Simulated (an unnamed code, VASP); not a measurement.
Two plane-wave programs on GaPH2

```xyz
4
Lattice="3.8775 0.0000 0.0000 -1.9387 3.3580 0.0000 0.0000 0.0000 32.0000" Properties=species:S:1:pos:R:3 pbc="T T T"
Ga    0.0000    2.2387   16.3957
P     1.9387    1.1193   15.6116
H     0.0000    2.2387   17.9517
H     1.9387    1.1193   14.1911
```

The cell was built by a generator and needn't be a form met in nature.

Alike in both runs: functional PBE; dispersion D3(BJ); k mesh 6 × 6 × 1; occupations gaussian, width 0.1 eV; no spin polarisation.

The unnamed code relaxed the structure, and its values are those at the end. VASP's run is a single point on that final structure, the one shown.

```csv
,VASP,unnamed code
version,VASP 6.6.1,unnamed code
potentials or method,"VASP PAW PBE potentials, release 64 (Ga_d, P, H)","scalar-relativistic, plane waves, PAW"
plane-wave cutoff (eV),520,420
valence electrons in the cell,20,20
```

VASP gave:

- gap on the k mesh at the Fermi level (eV): 2.48
- least direct gap on the mesh (eV): 2.48
- rms of the force components (eV/Å): 0.007

**Question.** What did the unnamed code give for the same quantities?

**Answer.** gap on the k mesh at the Fermi level (eV): 2.49; least direct gap on the mesh (eV): 2.49; rms of the force components (eV/Å): 0.013.

Expect the measured gap to be larger: semilocal functionals such as PBE lack the derivative discontinuity.
